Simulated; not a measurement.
## Is this InSbO4 structure a true minimum?

The structure comes from a generated guess, relaxed at this level; another structure or a mixture of phases may lie lower.

The calculation used DFT PBE, scalar-relativistic, plane waves, PAW. Settings: cutoff 420 eV, Γ-centred mesh 8×8×12 on the computed 6-atom cell, Gaussian smearing of 0.02 eV; no spin polarisation.

The cell below (6 atoms, space group Cmmm (No. 65)) is relaxed within its symmetry.

```yaml
crystal:
  lattice:
    - [3.36697, -3.54348, 0.00000]
    - [3.36697, 3.54348, 0.00000]
    - [0.00000, 0.00000, 3.22732]
  atoms:
    - { symbol: In, position: [0.50000, 0.50000, 0.00000] }
    - { symbol: Sb, position: [0.00000, 0.00000, 0.50000] }
    - { symbol: O, position: [0.29307, 0.29307, 0.50000] }
    - { symbol: O, position: [0.70693, 0.70693, 0.50000] }
    - { symbol: O, position: [0.81787, 0.18213, 0.00000] }
    - { symbol: O, position: [0.18213, 0.81787, 0.00000] }
```

For the test a repeat of it with 12 atoms (edges 3.23, 4.89, 9.78 Å) was strained at random (σ = 1.5 % a component), the atoms were moved at random (σ = 0.05 Å), and all was relaxed again on a coarse 4×4×2 mesh (in the run’s order of axes) with 0.10 eV smearing, with no symmetry imposed.

These runs have no spin–orbit coupling, which can matter for Sb.

Question: Is the structure stable against such a distortion?

Answer: It returns, within 1 meV/atom of the unmoved cell on that mesh and with the same symmetry when read at 0.1 Å. So it is stable against the distortions that fit this cell and that this random move excites. Modes that don't fit the cell aren't tested.

Wall times, where recorded: PBE single point (12 atoms), 2.2 s; PBE cell relaxation (2 runs, 6 to 12 atoms), 7.1 to 31 s each. They ran on 4 threads of Intel Xeon 6975P-C (Granite Rapids). Launch command: `dft run input.yaml --threads 4 --pin off --max-ram 8192MiB --backend cpu --events-out ev --progress --plain --runs-dir out`. Each time covers all that its run computed. The hosts were shared, so the times are rough. The program was a development build.
